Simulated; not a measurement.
# Energy ranking of Dy3Br structures

Computed with DFT PBE, scalar-relativistic, plane waves, PAW, and for the lanthanide a 4f-in-core norm-conserving potential. Settings: cutoff 630 eV, Γ-centred meshes spaced at most about 0.3 Å⁻¹, and about 0.25 Å⁻¹ or finer for metals (2π included), Gaussian smearing. No spin polarisation.

Formation energies are uncorrected and refer to the elements' standard structures at the same level. The references include crystalline Br.

Temperature and zero-point effects are left out. Larger cells and other orderings weren't all tried, so the list isn't exhaustive. The reference form of Br is held partly by dispersion forces, which this level lacks.

Invented guesses were relaxed alike, and ends that match in structure were merged. ΔE counts from the first row. Coordination counts Dy atoms around Br (those within 1.25 times the shortest such distance or 1.15 times the sum of covalent radii, 1.27 where that leaves under three; a plus sign parts nearer from farther groups). The ends were matched against large subsets of the Crystallography Open Database and the Materials Project, so a missing match doesn't prove that a structure is unreported.

| # | reached from | type and space group | atoms | Å³/atom | coordination | ΔE (meV/atom) | gap on mesh (eV) | in databases |
| --- | --- | --- | --- | --- | --- | --- | --- | --- |
| 1 | Fe3Cu type (Cmmm) | Cmmm (No. 65) | 4 | 29.5 | Br 4+4 | 0 | 0.00 | no match |
| 2 | NdPd3 type (Pm-3m) | Pm-3m (No. 221) | 4 | 28.9 | Br 12 | 395 | 0.00 | no match |
| 3 | Sn3Bi type (Fm-3m) | BiF3 (D0_3), Fm-3m (No. 225) | 4 | 29.8 | Br 8+6 | 521 | 0.00 | no match |
| 4 | random cell | Li3N, P6/mmm (No. 191) | 4 | 33.0 | Br 2+6 | 710 | 0.00 | no match |

The lowest: Space group Cmmm (No. 65), orthorhombic, a = 3.828 Å, b = 5.970 Å, c = 10.341 Å. Around Dy on a site of symmetry mm2 lie 2 Br at 3.08 Å, 6 Dy at 3.36–3.55 Å, 2 Dy at 3.83 Å, 2 Br at 3.84 Å and 2 Dy at 4.07 Å; Dy on a site of symmetry mmm is surrounded by 8 Dy at 3.36–3.55 Å, 2 Dy at 3.83 Å and 4 Dy at 4.07 Å; Br is surrounded by 4 Dy at 3.08 Å, 4 Br at 3.55 Å, 2 Br at 3.83 Å and 4 Dy at 3.84 Å. Its energy over the elements is −0.40 eV/atom. A negative formation energy is needed for stability but isn't enough: competing phases decide. An observed structure of this formula, if there is one, may be missing.

```cif
data_structure
_symmetry_space_group_name_H-M 'P 1'
_symmetry_Int_Tables_number 1
_cell_length_a 3.5459
_cell_length_b 3.5459
_cell_length_c 10.3413
_cell_angle_alpha 90.000
_cell_angle_beta 90.000
_cell_angle_gamma 114.654
_cell_volume 118.18
loop_
_atom_site_label
_atom_site_type_symbol
_atom_site_fract_x
_atom_site_fract_y
_atom_site_fract_z
_atom_site_occupancy
Dy1 Dy 0.50000 0.50000 0.76690 1
Dy2 Dy 0.00000 0.00000 0.50000 1
Dy3 Dy 0.50000 0.50000 0.23309 1
Br1 Br 0.00000 0.00000 0.00000 1
```

The second: Space group Pm-3m (No. 221), cubic, a = 4.872 Å. Around Dy lie 4 Br at 3.44 Å and 8 Dy at 3.44 Å; Br has 12 Dy at 3.44 Å. Counting Dy atoms around Br, the first has Br 4+4 and the second has Br 12. Cells relaxed within their symmetry can be saddle points.

```xyz
4
Lattice="4.8720 0.0000 0.0000 0.0000 4.8720 0.0000 0.0000 0.0000 4.8720" Properties=species:S:1:pos:R:3 pbc="T T T"
Dy    2.4360    0.0000    2.4360
Dy    0.0000    2.4360    2.4360
Dy    2.4360    2.4360    0.0000
Br    0.0000    0.0000    0.0000
```

Some types were kept out of the candidates beforehand, so the set may lack a known form.

The lanthanide is trivalent by construction, without f bands, f moments or other valences. The reference runs of the other elements, and any phases without the lanthanide, used 420 eV, which shifts energies against them by under 10 meV/atom. The lanthanide's reference is the lowest of its hcp, dhcp and fcc cells.
